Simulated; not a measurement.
Below is a relaxed structure of PdPt₃Se₈. The cell was found from a structure generator's guess, not taken from experiment.

Level of theory: DFT PBE, scalar-relativistic, plane waves, PAW. Cutoff 420 eV, Γ-centred mesh, Gaussian smearing, no spin polarisation.

```
CELL_PARAMETERS angstrom
7.50099 0.00000 0.00000
-3.75050 6.49605 0.00000
0.00000 0.00000 6.28236
ATOMIC_POSITIONS crystal
Pd 0.00000 0.00000 0.00000
Pt 0.00000 0.50000 0.00000
Pt 0.50000 0.50000 0.00000
Pt 0.50000 0.00000 0.00000
Se 0.33333 0.66667 0.79170
Se 0.33421 0.16710 0.79210
Se 0.83290 0.66579 0.79210
Se 0.83290 0.16710 0.79210
Se 0.16710 0.83290 0.20790
Se 0.16710 0.33421 0.20790
Se 0.66579 0.83290 0.20790
Se 0.66667 0.33333 0.20830
```

Energies over the elements count from the elements' standard structures at the same level, with no fitted energy shifts.

(1) What space group does it have?

(2) How far does it lie from the elements in energy?

(3) Is it a metal?

Answers

(1) P-3m1 (No. 164), with Pd and Pt ordered on cadmium iodide sites. Conventional cell: a = 7.501 Å, c = 6.282 Å. Pd has 6 Se at 2.53 Å; around Pt lie 6 Se at 2.53 Å; Se on a site of symmetry 3m is surrounded by 3 Pt at 2.53 Å; Se on a site of symmetry m has 2 Pt at 2.53 Å and 1 Pd at 2.53 Å.

(2) −0.362 eV/atom. Whether it is stable depends on the other phases of the system, which aren't compared here.

(3) No, the gap on the 6×6×6 mesh is 0.48 eV.

The last run used a 6×6×6 mesh for its 12-atom cell and Gaussian smearing of 0.02 eV. No dispersion correction is applied, so the spacing and binding between layers, chains or molecules are poorly described. These runs have no spin–orbit coupling, which can matter for Pt. Kohn–Sham gaps at this level usually fall short of measured ones. The reference form of Se is held partly by dispersion forces, which this level lacks. Symmetry constrained the relaxation, so the result can be a saddle point.

Wall time of the runs with 12 atoms in the input, where recorded: PBE single point, 7.3 s; PBE cell relaxation (2 runs), 40 to 46 s each. They ran on 4 threads of Intel Xeon Platinum 8259CL (Skylake/Cascade Lake). Launch command: `dft run input.yaml --threads 4 --pin off --max-ram 8192MiB --backend cpu --events-out ev --progress --plain --runs-dir out`. This isn't a like-for-like benchmark. The hosts were shared, and the program was a development build.
